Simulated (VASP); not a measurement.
# SiC: convergence, molecular dynamics at constant pressure

SiC, F-43m (no. 216), 16 atoms in the cell. LDA, molecular dynamics; PAW potentials Si, C (LDA set). VASP 6.6.1.

Wanted: mean volume within 0.5 %; mean lengths of the cell vectors within 0.3 %.

Ensemble: NpT; Target temperature (K): 900; Target pressure (GPa): 10.

POSCAR:
```
SiC
1.0
    0.0000000000      4.3580000000      4.3580000000
    4.3580000000      0.0000000000      4.3580000000
    4.3580000000      4.3580000000      0.0000000000
Si C
8 8
Direct
    0.0000000000      0.0000000000      0.0000000000
    0.0000000000      0.0000000000      0.5000000000
    0.0000000000      0.5000000000      0.0000000000
    0.0000000000      0.5000000000      0.5000000000
    0.5000000000      0.0000000000      0.0000000000
    0.5000000000      0.0000000000      0.5000000000
    0.5000000000      0.5000000000      0.0000000000
    0.5000000000      0.5000000000      0.5000000000
    0.3750000000      0.3750000000      0.3750000000
    0.3750000000      0.3750000000      0.8750000000
    0.3750000000      0.8750000000      0.3750000000
    0.3750000000      0.8750000000      0.8750000000
    0.8750000000      0.3750000000      0.3750000000
    0.8750000000      0.3750000000      0.8750000000
    0.8750000000      0.8750000000      0.3750000000
    0.8750000000      0.8750000000      0.8750000000
```

The series start from Cutoff (eV): 520; Electronic threshold (eV): 1e-5; Precision and projection: Accurate, reciprocal space. Each series keeps the choices made before it, and each single choice may use up half of a tolerance.

## Cutoff (eV)

| Cutoff (eV) | Mean volume (Å³/atom) | Mean lengths of the cell vectors, largest deviation against the largest value | Time (s) |
|---|---|---|---|
| 340 | 9.713 | 0.42 % | 588 |
| 400 | 9.805 | 0.08 % | 591 |
| 460 | 9.831 | 0.028 % | 974 |
| 520 | 9.829 | 0.025 % | 905 |
| 600 | 9.822 | 0.0016 % | 1369 |
| 680 (reference) | 9.823 | 0 % | 1832 |

Chosen: 400, the loosest value from which every tighter one stays within half of the tolerance.

## Electronic threshold (eV)

| Electronic threshold (eV) | Mean volume (Å³/atom) | Mean lengths of the cell vectors, largest deviation against the largest value |
|---|---|---|
| 0.001 | 9.805 | 0 % |
| 0.0001 | 9.805 | 0 % |
| 1e-5 | 9.805 | 0 % |
| 1e-6 (reference) | 9.805 | 0 % |

Chosen: 0.001.

A joint check of all choices isn't shown.

## The input

INCAR:
```
SYSTEM = SiC
GGA = CA
PREC = Accurate
ENCUT = 400
EDIFF = 0.001
NELMIN = 4
NELM = 60
ALGO = Normal
LREAL = .FALSE.
LASPH = .TRUE.
ISMEAR = 0
SIGMA = 0.05
ISYM = 0
LWAVE = .FALSE.
LCHARG = .FALSE.
IBRION = 0
NSW = 100
POTIM = 1.0
TEBEG = 900
TEEND = 900
ISIF = 3
MDALGO = 3
LANGEVIN_GAMMA = 10 10
LANGEVIN_GAMMA_L = 10
PMASS = 100
PSTRESS = 100
RANDOM_SEED = 587485 0 0
KPAR = 4
NCORE = 2
```

KPOINTS:
```
k-points
0
Monkhorst-Pack
  2 2 2
```

Commands:
```
cat potpaw_LDA.64/Si/POTCAR potpaw_LDA.64/C/POTCAR > POTCAR
mpirun -np 8 vasp_std > vasp.out
```

Limits: 100 fs of 16 atoms are too short for converged averages; the cell is only 5.0 Å across, so each atom moves in step with near copies of itself; the cell still swings from its start, so the mean volume isn't the equilibrium one; only differences between settings count.

The chosen input took VASP 6.6.1 686 s on 8 cores (Intel Xeon Platinum 8175M @ 2.50GHz (Skylake/Cascade Lake)), a shared host.

## An input that fails: lattice mass far too small

What the run shows: ERROR FEXCP: supplied Exchange-correletion table is too small, maximal index : 12361.

Changes against the starting input:
```
- PMASS = 100
+ PMASS = 0.05
```
